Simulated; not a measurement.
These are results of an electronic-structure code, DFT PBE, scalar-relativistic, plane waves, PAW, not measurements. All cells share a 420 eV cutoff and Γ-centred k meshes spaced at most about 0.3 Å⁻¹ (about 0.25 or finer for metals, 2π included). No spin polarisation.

Temperature and zero-point effects are left out.

**Question.** Order these relaxed structures of Ca4Ge2N by energy, lowest first, with the energy over the lowest of them.
A.

```xyz
7
Lattice="4.7149 0.0000 0.0000 0.0000 4.7149 0.0000 0.0000 0.0000 7.6938" Properties=species:S:1:pos:R:3 pbc="T T T"
Ca    0.0000    2.3574    0.0000
Ca    2.3574    0.0000    0.0000
Ca    0.0000    0.0000    5.3984
Ca    0.0000    0.0000    2.2954
Ge    2.3574    2.3574    5.1857
Ge    2.3574    2.3574    2.5081
N     0.0000    0.0000    0.0000
```

B.

```xyz
7
Lattice="-3.8090 3.8090 3.0738 3.8090 -3.8090 3.0738 3.8090 3.8090 -3.0738" Properties=species:S:1:pos:R:3 pbc="T T T"
Ca    1.2710    1.2710    1.3020
Ca    1.2710   -1.2710    4.8456
Ca    2.5380    2.5380   -1.7718
Ca   -1.2710    1.2710    4.8456
Ge    3.8090    0.0000    0.0000
Ge    0.0000    3.8090    0.0000
N     0.0000    0.0000    0.0000
```

C.

```xyz
7
Lattice="6.1774 0.0000 0.0000 0.0000 3.5865 0.0000 -0.3149 0.0000 7.7283" Properties=species:S:1:pos:R:3 pbc="T T T"
Ca    0.9730    0.0000    6.1438
Ca    3.7876    1.7932    6.3466
Ca    2.0749    1.7932    1.3817
Ca    4.8895    0.0000    1.5845
Ge   -0.1575    1.7932    3.8641
Ge    2.9312    0.0000    3.8641
N     3.0887    0.0000    0.0000
```

**Answer.** B (0 meV/atom), A (52 meV/atom), C (125 meV/atom). Forms: B I-42m; A P4/mmm; C P2/m. Counting Ge or N atoms around Ca (for each partner element, those within 1.25 times its shortest distance or 1.15 times the sum of covalent radii, where it is the nearest in units of that sum or under 1.3; a plus sign parts groups by distance over the sum of covalent radii; a slash parts the counts of unlike sites): B has Ca 1+4; A has Ca 1+4/2+4; C has Ca 4/5. All come from invented guesses. The lowest form computed isn't among them: it has space group I4/mmm (No. 139), 24.7 Å³/atom and lies 4 meV/atom below the best shown.

A magnetic state wasn't ruled out in cells without spin, among them I-42m, P4/mmm, P2/m. Cells relaxed within their symmetry can be saddle points. Some structure types and database cells were kept out of the candidates from the start, so a known form may be missing.
